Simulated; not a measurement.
Structures of BSe: which is lowest?

Plane-wave DFT with scalar-relativistic PAW potentials, cutoff 420 eV, Γ-centred meshes chosen by cell and gap, Gaussian smearing with energies taken to zero width. Every cell was relaxed (cell and atoms) in a run of its own, within the symmetry of its start. Functional: PBE.

Relaxed structures (starts from databases or built by putting these elements on another compound's sites):
A. P6_3/mmc, 4 atoms in the computed cell, a = 3.281 Å, c = 5.753 Å; sites (symmetry × multiplicity) B -3m. × 2, Se -6m2 × 2; start: built
B. I4/mcm, 8 atoms in the computed cell, a = 7.135 Å, c = 5.247 Å; sites (symmetry × multiplicity) B -42m × 4 + 422 × 4, Se m.2m × 8; start: built
C. Fm-3m, 2 atoms in the computed cell, a = 4.705 Å; sites (symmetry × multiplicity) B m-3m × 4, Se m-3m × 4; start: built

Q: Rank them by energy. Could pressure change the order?

A:
| structure | group | E − E(lowest) (meV/atom) | V (Å³/atom) | gap on mesh (eV) |
| --- | --- | --- | --- | --- |
| B | I4/mcm | 0.0 | 16.70 | 0.00 |
| C | Fm-3m | 7.8 | 13.02 | 0.00 |
| A | P6_3/mmc | 118 | 13.41 | 0.00 |

B is lowest, 8 meV/atom under C. C is denser by 3.68 Å³/atom, so pressure favours it: ΔE/ΔV, with ΔE in eV and 1 eV/Å³ = 160.2 GPa, gives about 0.3 GPa for equal enthalpy if both cells were rigid, a rough figure since the two compress differently. Other structures may lie lower than all of these, and vibrations aren't counted.

Spin polarisation was left out, and a magnetic state may lie lower.

Time and hardware: 3 timed runs behind this (PBE cell relaxation; inputs of 2 to 8 atoms) took 9.2 to 53 s of wall time each, on one thread of Intel Xeon 6975P-C (Granite Rapids). Launch command: `dft run input.yaml --threads 1 --pin off --max-ram 2560MiB --backend cpu --events-out ev --progress --plain --runs-dir out`. The hosts were shared with other jobs. The program was a development build.
